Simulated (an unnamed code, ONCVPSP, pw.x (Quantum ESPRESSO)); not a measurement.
pw.x on bcc Au: one setting changed

Potential: optimised norm-conserving Vanderbilt (ONCV), ONCVPSP 4.0.1, PBE; core [Kr] 4d10 4f14 5s2, reference 5p6 5d10 6s1; waves: 6s: rc 2.55 bohr, ncon 5, nbas 9, qcut 2.4 1/bohr, 2 projectors, debl 1.6 Ha; 5p: rc 1.40 bohr, ncon 4, nbas 7, qcut 9.5 1/bohr, 2 projectors, debl 1.1 Ha; 5d: rc 1.40 bohr, ncon 4, nbas 9, qcut 12 1/bohr, local; local part: the d channel; core correction: Teter function, fcfact 5.25, rcfact 1. In the p channel the program set the typed energies aside and used -2.197, 0.250 Ha.

The reference run (k-mesh 14³, cutoffs 105/420 Ry, Fermi–Dirac 0.01 Ry, mixing_beta 0.4, conv_thr 1e-9, no spin) gives -0.85 GPa at 18.006 Å³/atom, where all-electron LAPW gives 0.07 GPa. This run, with its own iteration cap, changes degauss to 0.002.

```
&control
  calculation='scf', prefix='x', pseudo_dir='./', outdir='./tmp', tstress=.true., disk_io='none'
/
&system
  ibrav=0, nat=1, ntyp=1, ecutwfc=105, ecutrho=420, nbnd=17,
  occupations='smearing', smearing='fd', degauss=0.002
/
&electrons
  conv_thr=1e-09, mixing_beta=0.4, electron_maxstep=60
/
ATOMIC_SPECIES
Au 1.0 Au.UPF
CELL_PARAMETERS angstrom
  -1.65114704 1.65114704 1.65114704
  1.65114704 -1.65114704 1.65114704
  1.65114704 1.65114704 -1.65114704
ATOMIC_POSITIONS crystal
Au 0.0000 0.0000 0.0000
K_POINTS automatic
14 14 14 0 0 0
```

```bash
pw.x < Au.scf.in > Au.scf.out
```

Question: How does the run end?

Answer: It converges in 9 iterations; the free energy moves by +9.8 meV/atom and the pressure by -0.37 GPa. In a metal, with Fermi–Dirac smearing, F lies below its zero-width value by a term in the square of the width.

```
Message from routine setup:
     using ibrav=0 with symmetry is DISCOURAGED, use correct ibrav instead
     lattice parameter (alat)  =       5.4044  a.u.
     unit-cell volume          =     121.5105 (a.u.)^3
     number of electrons       =        17.00
     number of Kohn-Sham states=           17
     kinetic-energy cutoff     =     105.0000  Ry
     charge density cutoff     =     420.0000  Ry
     scf convergence threshold =      1.0E-09
     Exchange-correlation= PBE
     number of k points=   104  Fermi-Dirac smearing, width (Ry)=  0.0020
     iteration #  1     ecut=   105.00 Ry     beta= 0.40
     total energy              =    -212.02650791 Ry
     estimated scf accuracy    <       0.06488325 Ry
     iteration #  2     ecut=   105.00 Ry     beta= 0.40
     total energy              =    -212.03737529 Ry
     estimated scf accuracy    <       0.00162670 Ry
     iteration #  3     ecut=   105.00 Ry     beta= 0.40
     total energy              =    -212.03735277 Ry
     estimated scf accuracy    <       0.00054330 Ry
     [... 3 iterations left out ...]
     iteration #  7     ecut=   105.00 Ry     beta= 0.40
     total energy              =    -212.03737948 Ry
     estimated scf accuracy    <          8.8E-09 Ry
     iteration #  8     ecut=   105.00 Ry     beta= 0.40
     total energy              =    -212.03737949 Ry
     estimated scf accuracy    <          1.0E-09 Ry
     iteration #  9     ecut=   105.00 Ry     beta= 0.40
     the Fermi energy is    18.4735 ev
!    total energy              =    -212.03737949 Ry
     estimated scf accuracy    <          1.2E-11 Ry
     smearing contrib. (-TS)   =      -0.00004191 Ry
     The total energy is F=E-TS. E is the sum of the following terms:
     one-electron contribution =     -49.57103380 Ry
     hartree contribution      =      36.54612211 Ry
     xc contribution           =     -30.47624618 Ry
     ewald contribution        =    -168.53617971 Ry
     convergence has been achieved in   9 iterations
          total   stress  (Ry/bohr**3)                   (kbar)     P=      -12.16
     Message from routine punch:
     Nothing written, as per user request (disk_io='none')
```

The run took about 25 s on one core of a shared host (Intel(R) Xeon(R) 6975P-C, 192 threads, 378 GiB, load 57).

Quantum ESPRESSO was version 7.5.
